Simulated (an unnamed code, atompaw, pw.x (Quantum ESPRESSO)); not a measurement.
**Si: does the PAW (atompaw) potential hold in the solid?**

silicon (Si), PAW, made with atompaw 4.2.0.5 (PBEsol, scalar-relativistic). Core [Ne], reference 3s2 3p2. Waves: 3s (bound): rc 2.25 bohr; 3s channel at 1.15 Ry: rc 2.25 bohr; 3p (bound): rc 2.25 bohr; 3p channel at 2.8 Ry: rc 2.25 bohr. Local part: bessel scheme, radius 1.45 bohr. Core correction: smooth core density matched at 1.50 bohr. Augmentation charge: besselshape compensation charge, radius 1.85 bohr; PAW radius 2.25 bohr; waves and projectors: custom polynom2 7 10 vanderbiltortho.

Atomic tests: cutoffs needed: 6 Ry and 12 Ry (the cutoffs (Ry, on a coarse ladder) from which the occupation-weighted sum of valence levels, in a spherical-Bessel basis at the reference potential, stays within 10 and 1 mRy of its value at 400 Ry); ghost test: no extra level below or beside the all-electron valence levels (s, p, d, f tested) (spherical-Bessel basis up to 400 Ry, 20 bohr box); lowest eigenvalue of the overlap operator: 0.25 (s channel).

Crystal test: fcc Si in pw.x 7.5, no spin, 15³ k-points, Fermi–Dirac smearing 0.01 Ry, cutoffs 40/400 Ry. The reference is all-electron LAPW (unnamed code) with the same functional, mesh and smearing; V0 and B0 come from Birch–Murnaghan fits to the pressures at five volumes. Errors are pseudo minus all-electron; Δ is the rms difference of the E(V) curves that follow from these fits, minima aligned, over ±6 % about the mean V0. Mesh and smearing are coarse, so the numbers serve the comparison and aren't converged zero-temperature values; the lattice is a test structure that the element need not adopt.

| V (Å³/atom) | P all-electron (GPa) | P pseudo (GPa) |
| --- | --- | --- |
| 13.301 | 5.73 | 14.84 |
| 13.651 | 2.91 | 11.24 |
| 14.001 | 0.43 | 8.07 |
| 14.351 | -1.75 | 5.26 |
| 14.701 | -3.67 | 2.77 |

All-electron: a0 = 3.832 Å (V0 = 14.07 Å³/atom), B0 = 91.1 GPa.

Pseudopotential: mean pressure error (GPa): +7.70. The pressure does not cross zero within the volumes sampled, so no fit is given. This is a poor potential for the solid.

Q: At the middle volume, how do free energy and pressure move when the wave cutoff is lowered (ecutrho held at 400 Ry)?

A:

```csv
cutoff (Ry),shift of F (meV/atom),shift of P (GPa)
18,+2.1,-0.10
24,+0.1,-0.00
32,+0.0,-0.00
```

The run at the middle volume (120 k-points, 7 iterations) took about 12 s on one core of a shared host (AMD EPYC 7R43 64-Core Processor, 256 threads, 1004 GiB, load 161).
